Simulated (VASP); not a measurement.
# Si11Ge5 (R3m) in VASP: notebook, part 2 of 3

VASP 6.6.1. Earlier steps stand in the parts before.

### 3 Relaxation of cell and atoms, PBEsol

This run uses another cell than the first one, of 20.80 Å³/atom, 0.991 times its volume.

The input, INCAR:

```
SYSTEM = Si11Ge5
  ALGO = Normal
  EDIFF = 1E-7
  EDIFFG = -0.005
  ENCUT = 600
  GGA = PS
  IBRION = 2
  ISIF = 3
  ISMEAR = 0
  KPAR = 4
  LASPH = .True.
  LCHARG = .False.
  LREAL = .False.
  LWAVE = .False.
  NELM = 80
  NSW = 90
  PREC = Accurate
  SIGMA = 0.03
```

The input, KPOINTS:

```
k-points
0
Gamma
  6 6 5
  0 0 0
```

The input, POSCAR:

```
Si11Ge5                                 
1.0
    0.0000000000      5.5004071720      5.5004071720
    5.5005731504     -0.0001659783      5.5005731504
    5.5004071720      5.5004071720      0.0000000000
  Si              Ge            
    11     5
Direct
     0.3776448753381238    0.3778036428399060    0.3722757409109851
     0.3764259539467444    0.8708876246357194    0.3762604674707918
     0.3764259539467444    0.8708876246357194    0.8764259539467443
     0.8722757409109851    0.3778036428399060    0.3722757409109851
     0.8722757409109851    0.3778036428399060    0.8776448753381237
     0.8762604674707919    0.8708876246357194    0.8764259539467443
     0.2539083964568435    0.7486788731350272    0.2487063652040646
     0.2486523359465334    0.7540429921603995    0.7486523359465335
     0.7486921147552125    0.2539236557343624    0.2486921147552125
     0.7487063652040647    0.7486788731350272    0.2487063652040646
     0.7487063652040647    0.7486788731350272    0.7539083964568435
     0.3735385543344149    0.3793843369967553    0.8735385543344151
     0.8750403508244672    0.8748789475265988    0.3750403508244671
     0.2485206562971061    0.2485532152499753    0.2544054721558125
     0.2485206562971061    0.2485532152499753    0.7485206562971060
     0.7544054721558124    0.2485532152499753    0.7485206562971060
```

Potentials or basis: VASP PAW PBE potentials, release 64 (Si, Ge_d).

Run with:

```sh
$ cat potpaw_PBE.64/Si/POTCAR potpaw_PBE.64/Ge_d/POTCAR > POTCAR
$ mpirun -np 4 vasp_std > vasp.out
```

Run time: 12 min. Hardware: 4 MPI ranks of Intel Xeon 6975P-C (Granite Rapids), shared host; peak memory 1.9 GiB.

Results (log left out):

```
Free energy                            : -87.7490 eV
Relaxed volume                         : 20.81 Å³/atom
Relaxed cell                           : a = 7.779 Å, b = 7.780 Å, c = 7.779 Å, α = 60.00°, β = 60.00°, γ = 60.00°
Space group after relaxing (to 0.05 Å) : R3m (No. 160)
Energy gained by relaxing              : 0.0 meV/atom
Ionic steps                            : 2
Pressure after relaxing                : 0.0 GPa
Largest force after relaxing           : 0.003 eV/Å
Band gap on the k mesh                 : 0.27 eV, direct
```

Forces in eV/Å, atoms in the order of the input:
```
Si   0.001 -0.001  0.001
Si  -0.001  0.000  0.000
Si   0.000  0.001  0.000
Si   0.001 -0.001  0.001
Si   0.001 -0.001  0.001
Si   0.000  0.000 -0.001
Si   0.001 -0.001 -0.001
Si   0.000  0.000  0.000
Si  -0.002  0.002 -0.002
Si   0.001  0.001  0.001
Si  -0.001 -0.001  0.001
Ge   0.001 -0.001  0.001
Ge   0.000  0.000  0.000
Ge  -0.001  0.001 -0.001
Ge  -0.001  0.001 -0.001
Ge  -0.001  0.001 -0.001
```

Final structure:
```cif
data_structure
_symmetry_space_group_name_H-M 'P 1'
_symmetry_Int_Tables_number 1
_cell_length_a 7.7794
_cell_length_b 7.7800
_cell_length_c 7.7794
_cell_angle_alpha 60.003
_cell_angle_beta 60.000
_cell_angle_gamma 60.003
_cell_volume 332.94
loop_
_atom_site_label
_atom_site_type_symbol
_atom_site_fract_x
_atom_site_fract_y
_atom_site_fract_z
_atom_site_occupancy
Si1 Si 0.37764 0.37783 0.37227 1
Si2 Si 0.37644 0.87087 0.37624 1
Si3 Si 0.37644 0.87087 0.87644 1
Si4 Si 0.87227 0.37783 0.37227 1
Si5 Si 0.87227 0.37783 0.87764 1
Si6 Si 0.87624 0.87087 0.87644 1
Si7 Si 0.25386 0.74872 0.24871 1
Si8 Si 0.24864 0.75407 0.74864 1
Si9 Si 0.74871 0.25386 0.24871 1
Si10 Si 0.74871 0.74872 0.24871 1
Si11 Si 0.74871 0.74872 0.75386 1
Ge1 Ge 0.37354 0.37937 0.87354 1
Ge2 Ge 0.87505 0.87486 0.37505 1
Ge3 Ge 0.24853 0.24853 0.25440 1
Ge4 Ge 0.24853 0.24853 0.74853 1
Ge5 Ge 0.75440 0.24853 0.74853 1
```

Levels at points of the mesh, in eV from the valence-band top:
| k point | band 55 | band 56 | band 57 | band 58 | band 59 | band 60 |
| --- | --- | --- | --- | --- | --- | --- |
| (0.00, 0.00, 0.00) | -0.03 | 0.00 | 0.00 | 0.27 | 0.47 | 0.47 |
| (0.50, 0.00, 0.00) | -0.86 | -0.78 | -0.74 | 1.07 | 1.34 | 1.36 |
| (0.00, 0.50, 0.00) | -0.93 | -0.68 | -0.68 | 1.11 | 1.32 | 1.32 |
| (0.50, 0.50, 0.00) | -1.41 | -1.36 | -1.27 | 0.87 | 1.07 | 2.09 |

Caveat: the PAW data sets were made with another functional, which shifts forces and pressure a little; an odd mesh through Γ misses points on the zone boundary, where band edges often lie. Expect the measured gap to be larger: semilocal functionals such as PBEsol lack the derivative discontinuity.

### 4 Relaxation of cell and atoms, PBEsol

This run uses another cell than the first one, of 20.79 Å³/atom, 0.991 times its volume.

The input, INCAR:

```
  ALGO = Normal
  EDIFF = 1E-6
  EDIFFG = -0.01
  ENCUT = 600
  GGA = PS
  IBRION = 2
  ISIF = 3
  ISMEAR = 0
  KPAR = 4
  LASPH = True
  LCHARG = False
  LREAL = False
  LWAVE = False
  NELM = 80
  NSW = 90
  PREC = Accurate
  SIGMA = 0.03
```

The input, KPOINTS:

```
k-points
0
Gamma
  6 6 5
```

The input, POSCAR:

```
Si11Ge5
1.0
    0.0000000000      5.4992137500      5.4992137500
    5.4992137500      0.0000000000      5.4992137500
    5.4992137500      5.4992137500      0.0000000000
Si Ge
11 5
Direct
    0.3750000000      0.3750000000      0.3750000000
    0.3750000000      0.8750000000      0.3750000000
    0.3750000000      0.8750000000      0.8750000000
    0.8750000000      0.3750000000      0.3750000000
    0.8750000000      0.3750000000      0.8750000000
    0.8750000000      0.8750000000      0.8750000000
    0.2500000000      0.7500000000      0.2500000000
    0.2500000000      0.7500000000      0.7500000000
    0.7500000000      0.2500000000      0.2500000000
    0.7500000000      0.7500000000      0.2500000000
    0.7500000000      0.7500000000      0.7500000000
    0.3750000000      0.3750000000      0.8750000000
    0.8750000000      0.8750000000      0.3750000000
    0.2500000000      0.2500000000      0.2500000000
    0.2500000000      0.2500000000      0.7500000000
    0.7500000000      0.2500000000      0.7500000000
```

Run with:

```sh
$ cat potpaw_PBE.64/Si/POTCAR potpaw_PBE.64/Ge_d/POTCAR > POTCAR
$ mpirun -np 4 vasp_std > vasp.out
```

Wall time 46 min (4 MPI ranks of Intel Xeon Platinum 8488C (Sapphire Rapids), shared host); peak memory 1.9 GiB.

It converged, with:

```
Free energy                            : -87.7489 eV
Relaxed volume                         : 20.80 Å³/atom
Relaxed cell                           : a = 7.779 Å, b = 7.779 Å, c = 7.779 Å, α = 60.00°, β = 60.00°, γ = 60.00°
Space group after relaxing (to 0.05 Å) : R3m (No. 160)
Energy gained by relaxing              : 5.4 meV/atom
Ionic steps                            : 10
Pressure after relaxing                : 0.0 GPa
Largest force after relaxing           : 0.009 eV/Å
Band gap on the k mesh                 : 0.27 eV, direct
```

Forces in eV/Å, atoms in the order of the input:
```
Si  -0.002  0.002  0.001
Si  -0.006  0.004 -0.004
Si  -0.004  0.006 -0.004
Si  -0.002 -0.001 -0.002
Si   0.001  0.002 -0.002
Si  -0.004  0.004 -0.006
Si   0.004 -0.004  0.003
Si   0.004 -0.004  0.004
Si   0.001 -0.001  0.001
Si   0.004 -0.003  0.004
Si   0.003 -0.004  0.004
Ge   0.000  0.000  0.000
Ge  -0.003  0.003 -0.003
Ge   0.004 -0.001  0.001
Ge   0.001 -0.004  0.001
Ge   0.001 -0.001  0.004
```

Step by step:
```tsv
step	energy change (eV)	largest force (eV/Å)	pressure (GPa)	volume (Å³)
1	0.0000	0.4580	0.13	332.61
2	-0.0807	0.1243	-0.10	333.40
3	-0.0851	0.0551	-0.21	333.63
4	-0.0855	0.0290	0.16	332.23
5	-0.0859	0.0271	0.06	332.84
6	-0.0858	0.0267	-0.05	332.91
7	-0.0859	0.0278	0.05	332.86
8	-0.0859	0.0269	-0.02	332.88
9	-0.0860	0.0108	0.00	332.88
10	-0.0860	0.0087	0.01	332.87
```

Final structure:
```
Si Ge
1.0
     0.00000    5.50081    5.50081
     5.50053    0.00028    5.50053
     5.50081    5.50081    0.00000
Si Ge
11 5
Direct
  0.37762 0.37784 0.37227
  0.37642 0.87092 0.37623
  0.37642 0.87092 0.87642
  0.87227 0.37784 0.37227
  0.87227 0.37784 0.87762
  0.87623 0.87092 0.87642
  0.25385 0.74870 0.24872
  0.24866 0.75403 0.74866
  0.74872 0.25383 0.24872
  0.74872 0.74870 0.24872
  0.74872 0.74870 0.75385
  0.37355 0.37934 0.87355
  0.87504 0.87488 0.37504
  0.24855 0.24852 0.25439
  0.24855 0.24852 0.74855
  0.75439 0.24852 0.74855
```

Levels at points of the mesh, in eV from the valence-band top:
```
           k point  band 53  band 54  band 55  band 56  band 57  band 58  band 59  band 60  band 61  band 62
(0.00, 0.00, 0.00)    -1.14    -1.14    -0.03     0.00     0.00     0.27     0.47     0.47     0.63     0.77
(0.50, 0.00, 0.00)    -2.24    -0.86    -0.86    -0.78    -0.74     1.07     1.34     1.36     1.49     1.50
(0.00, 0.50, 0.00)    -2.23    -0.93    -0.93    -0.68    -0.68     1.11     1.32     1.32     1.51     1.51
(0.50, 0.50, 0.00)    -1.90    -1.54    -1.41    -1.36    -1.27     0.87     1.07     2.09     2.19     2.22
```

Caveat: the PAW data sets were made with another functional, which shifts forces and pressure a little; an odd mesh through Γ misses points on the zone boundary, where band edges often lie. Expect the measured gap to be larger: semilocal functionals such as PBEsol lack the derivative discontinuity.

(Continued in part 3 of 3.)
